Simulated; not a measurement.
ZnS in the rocksalt structure, relaxed with r2SCAN, was run under altered settings. All numbers are computed, without spin polarisation but where a row says otherwise.

```
Zn S
1.0
     0.00000    2.53102    2.53102
     2.53102    0.00000    2.53102
     2.53102    2.53102    0.00000
Zn S
1 1
Direct
  0.00000 0.00000 0.00000
  0.50000 0.50000 0.50000
```

The base run's other keys:
```yaml
kpoints:
  mp_grid: { grid: [4, 4, 4] }
hamiltonian:
  xc: hse06
scf:
  occupations: { method: fermi_dirac, width: 0.02 }
  n_extra_bands: 4
```

It takes 20 iterations with 609 plane waves at 420 eV and 8 k points, and leaves a mean stress of +1.70 GPa. The gap over this mesh is 0.869 eV.

Outcomes, with energy and stress as changes against the base:
```csv
setting,outcome,ΔF (meV/atom),Δ mean stress (GPa),gap on the mesh (eV),iterations
"PBE hybrid, exx coeff 0.75, omega 0.1 1/Å",converged,–,-2.5,4.515,29
hamiltonian.xc: pbe0,converged,–,-0.2,1.557,24
"PBE hybrid, exx coeff 1.5, omega 0.2078 1/Å",refused,–,–,–,–
scf.exx.ecutfock_ratio: 2,converged,0.0,0.0,0.869,23
scf.occupations: gaussian 0.05,converged,0.0,0.0,0.869,22
"kpoints.mp_grid.grid: [0, 4, 4]",refused,–,–,–,–
```
A dash marks a value that wasn't obtained or can't be compared. Stress is positive in compression.

- PBE hybrid, exx coeff 0.75, omega 0.1 1/Å. That is 75 % exact exchange, screened with ω = 0.1 1/Å, against HSE06's 25 % screened at 0.208 1/Å. The mean stress moves by -2.5 GPa and the gap on the mesh by +3.646 eV (to 4.515). Totals of different functionals aren't comparable. The program warns that on this mesh the truncation of the exchange isn't bounded, so part of the change can be an error of the mesh.
- hamiltonian.xc: pbe0. The mean stress moves by -0.2 GPa and the gap on the mesh by +0.688 eV (to 1.557). It's another functional on the same cell, so totals aren't comparable.
- PBE hybrid, exx coeff 1.5, omega 0.2078 1/Å. The input is refused before any iteration. Error: invalid value for `hamiltonian.xc.exx.coeff`: must be finite and in (0, 1]; got 1.5
- kpoints.mp_grid.grid: [0, 4, 4]. The program doesn't start. Error: invalid value for `kpoints.mp_grid.grid`: each dimension must be in 1..=255

Within 1 meV an atom, 0.1 GPa and 0.005 eV of the base stay: scf.exx.ecutfock_ratio: 2; scf.occupations: gaussian 0.05.

The stress of a hybrid is loosely converged in these runs.

The meshes of the hybrids are coarse, so their gaps aren't converged to the digits shown.
